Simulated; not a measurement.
Two free-standing sheets computed with a plane-wave code: RuBr₂ (1T monolayer, relaxed with r2SCAN, a = 3.744 Å); TiTe₂ (2H monolayer, relaxed with r2SCAN, a = 3.767 Å). Levels count from the vacuum; they are Kohn-Sham or hybrid levels of free sheets, without interface dipoles, strain from stacking or quasiparticle shifts. Computed values alone, no measurements; non-magnetic cells, some hypothetical.

```
    level  RuBr2 valence top (eV)  RuBr2 conduction bottom (eV)  TiTe2 valence top (eV)  TiTe2 conduction bottom (eV)
   r2SCAN                   -5.10                         -3.57                   -5.70                         -5.14
    HSE06                   -5.94                         -3.14                   -5.97                         -4.90
HSE06+SOC                   -5.92                         -3.14                   -5.79                         -4.88
     PBE0                   -6.35                         -2.78                   -6.31                         -4.57
```

Question: Work out the band offsets of the pair with HSE06+SOC.

Answer: Valence offset: -5.79 − (-5.92) = 0.13 eV, with TiTe₂ on top. Conduction offset: |-3.14 − (-4.88)| = 1.74 eV, with TiTe₂ lower.

Question: Which type of alignment is that, and where do carriers collect?

Answer: Type I: both edges of TiTe₂ lie inside the gap of RuBr₂, so electrons and holes collect in TiTe₂. The levels disagree: r2SCAN type III, HSE06 type II, HSE06+SOC type I, PBE0 type I.

Question: What is the lattice mismatch?

Answer: (3.767 − 3.744)/3.744 = +0.6 %, small enough for a commensurate stack with little strain.

Question: Do the edges of RuBr₂ straddle the water redox levels at pH 0, −4.44 and −5.67 eV?

Answer: The conduction bottom, -3.14 eV, lies 1.30 eV above H⁺/H₂, and the valence top, -5.92 eV, 0.25 eV below O₂/H₂O: yes, before overpotentials and solvation.

Only the levels marked +SOC include spin-orbit coupling.

Where an edge lies off the special points, it is a point of the mesh or the k point where a search put PBE's edge or least direct gap, reused for the other functionals, whose own edges may lie a little apart.

The meshes of the hybrids are coarse, so their gaps aren't converged to the digits shown.

Cost: 14 timed runs behind this (inputs of 3 atoms) took 5.8 s to 1.9 min of wall time each (median 18 s), on 2 threads of AMD EPYC 7R13 (Zen 3), plus one NVIDIA H100 GPU for 10 of the runs. For example: PBE band structure (2 runs), 5.8 to 13 s each on 2 threads; PBE relaxation (2 runs), 7.6 to 17 s each on one NVIDIA H100 GPU, with 2 threads; r2SCAN single point (2 runs), 11 to 20 s each on 2 threads; HSE06 single point (2 runs), 29 to 30 s each on one NVIDIA H100 GPU, with 2 threads. The times give a sense of scale, and aren't a controlled comparison. The hosts were shared, so the times are rough. The program was a development build.
